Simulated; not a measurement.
This guess for Al5As is about to be relaxed.

```
Al As
1.0
     3.98000    0.00000    0.00000
     0.00000    3.98000    0.00000
     0.00000    0.00000   13.40000
Al As
10 2
Direct
  0.00000 0.50000 0.30600
  0.50000 0.00000 0.10200
  0.50000 0.00000 0.88400
  0.00000 0.50000 0.88400
  0.00000 0.00000 0.45000
  0.50000 0.00000 0.59400
  0.50000 0.50000 0.45000
  0.00000 0.50000 0.59400
  0.00000 0.00000 0.73900
  0.50000 0.50000 0.73900
  0.50000 0.50000 0.20400
  0.00000 0.00000 0.00000
```

Level of theory: DFT PBE, scalar-relativistic, plane waves, PAW. Cutoff 420 eV, Gaussian smearing, Γ-centred meshes. Cell and atoms relax first on a coarse mesh, the cell is then made exact in the group found at 0.06 to 0.08 Å, and last on a converged mesh; the steps can't lower the symmetry of their start. No spin polarisation.

A guess keeps its type if space group and coordination stay and the shape of the cell changes little (axis ratios within about 15 %, angles within 6°); the volume may change.

Task: Will the relaxed cell still be of the starting type?

Result: It keeps its type. The symmetry stays Pmm2 (No. 25). The volume per atom grows by 9.2 %, from 17.7 to 19.3 Å³. The shortest distance goes from 2.41 Å (Al–As) to 2.47 Å (Al–As). Counting neighbours within 15 % of an atom's shortest distance, the start has Al 4/6/10/12, As 4/6 and the end Al 4/6/10/12, As 4/6.

Formation energies are uncorrected and refer to the elements' standard structures at the same level.

Task: At what energy does it end?

Result: −0.02 eV/atom. The formation energy is too near zero to say whether this cell lies below the elements.

The last run used an 8×8×4 mesh (in the run's order of axes) for its 12-atom cell and Gaussian smearing of 0.10 eV. The k mesh leaves some 4 meV/atom of noise in the energy of each metallic cell. The reference form of As is held partly by dispersion forces, which this level lacks. A later test with randomly moved atoms came back to the same energy, though modes that don't fit the test's cell weren't probed.

In counts of neighbours, a slash parts the counts of unlike sites.

Cost: of two of the runs behind this (PBE cell relaxation; inputs of 12 atoms), the shorter took 3.8 min of wall time and the longer 16 min, on one thread of Intel Xeon at 2.5 GHz (Skylake/Cascade Lake). Launch command: `dft run input.yaml --threads 1 --pin off --max-ram 2560MiB --backend cpu --events-out ev --progress --plain --runs-dir out`. The hosts were shared, and the program was a development build.
